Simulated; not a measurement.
# Ta2S: the cost of one run

Program: an electronic-structure code. Level of theory: reference: DFT PBE, plane waves, PAW, scalar-relativistic, no spin polarisation. These are calculated values, not measurements.

1 further run of the same task is left out (set aside as unsound or not needed).

**1. The structure to begin with**

It takes space group Fm-3m (No. 225, cubic). Conventional cell: a = 6.901 Å, b = 6.901 Å, c = 6.901 Å, α = 90.00°, β = 90.00°, γ = 90.00°. Ta (site symmetry -43m) has 4 S at 2.99 Å as nearest neighbours. S (site symmetry m-3m) is surrounded by 8 Ta at 2.99 Å.

As a file:

```
CELL_PARAMETERS angstrom
0.00000 3.45049 3.45049
3.45049 0.00000 3.45049
3.45049 3.45049 0.00000
ATOMIC_POSITIONS crystal
Ta 0.25000 0.25000 0.25000
Ta 0.75000 0.75000 0.75000
S 0.00000 0.00000 0.00000
```

**2. The reference run**

Input file input.yaml:

```yaml
crystal:
  lattice:
    - [0.0, 3.450485, 3.450485]
    - [3.450485, 0.0, 3.450485]
    - [3.450485, 3.450485, 0.0]
  atoms:
    - { symbol: Ta, position: [0.25, 0.25, 0.25] }
    - { symbol: Ta, position: [0.75, 0.75, 0.75] }
    - { symbol: S, position: [0.0, 0.0, 0.0] }
  symmetry: { tolerance: 0.0003 }
kpoints:
  mp_grid: { grid: [5, 5, 5], shift: [0, 0, 0] }
magnetization:
  spin_polarized: false
scf:
  occupations: { method: fermi_dirac }
hamiltonian:
  pseudopotentials: { kind: paw }
  xc: pbe
basis:
  ecutwfc: 420
output:
  forces: true
  stress: true
  eigenvalues: true
```

On the command line:

```
> dft run input.yaml --threads 1 --pin off --max-ram 2560MiB --backend cpu --events-out ev --progress --plain --runs-dir out
```

Q: Estimate wall time and peak memory on 1 thread of an x86-64 CPU, shared host.

About 1.8 s, with a peak of 0.38 GiB.
